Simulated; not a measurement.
# IrS: convergence with smearing width

The system is IrS.

```
Ir S
1.0
     2.21795    1.28053    2.27098
    -2.21795    1.28053    2.27098
     0.00000   -2.56107    2.27098
Ir S
1 1
Direct
  0.49422 0.49413 0.50646
  0.01030 0.00216 0.99287
```

The cell was built by a generator and needn't be a form met in nature.

The cell isn't the ideal one: atoms moved at random, drawn with an rms of 0.05 Å.

```yaml
Program: an electronic-structure code
Task: convergence study
Functional: r2SCAN
Potentials_or_basis: NC
Cutoff: "925 eV (not typed: the program's choice for these potentials)"
k_mesh: 6 × 6 × 6
Occupations: cold, width 0.3 eV
Spin: no spin polarisation
Hubbard_terms: Ir d U = 3.5 eV
```

These are the settings of the first run; the series varies smearing width, with any setting tied to it.

Hardware: 2 threads of Arm Neoverse V2, with other jobs on the host.

The values tried are 0.3 eV, 0.2 eV, 0.15 eV, 0.1 eV, 0.05 eV, 0.025 eV, 0.01 eV, 0.005 eV, loosest first. From which on does the energy stay within 1 meV/atom of the tightest run that finished?

From 0.2 eV on.

```csv
smearing width,"energy less the tightest run, at zero smearing (meV/atom)",pressure (GPa),largest force (eV/Å),SCF cycles,CPU time (s),peak memory (GiB)
0.3 eV,-1.08,-25.63,0.447,11,50,0.71
0.2 eV,-0.58,-25.59,0.463,10,51,0.71
0.15 eV,-0.42,-25.61,0.473,10,51,0.71
0.1 eV,0.04,-25.63,0.486,12,57,0.71
0.05 eV,0.02,-25.58,0.500,13,60,0.71
0.025 eV,0.00,-25.58,0.500,12,55,0.71
0.01 eV,0.10,-25.61,0.507,30,110,0.7
0.005 eV,0.00,-25.60,0.499,11,53,0.71
```

Against the tightest run, the pressure stays within 0.1 GPa from 0.3 eV on. Not settled before the last step: the largest force (to 0.005 eV/Å). Narrower smearing needs a denser k mesh, so at a fixed mesh the narrowest width isn't the most accurate. The tightest run that finished is the yardstick and may itself not be fully converged.

Caveat, for the tightest run too: the potentials were made for another functional, which shifts forces and pressure; U without spin polarisation on a metal has little footing. Spin-orbit coupling is left out, which matters for the levels of Ir.
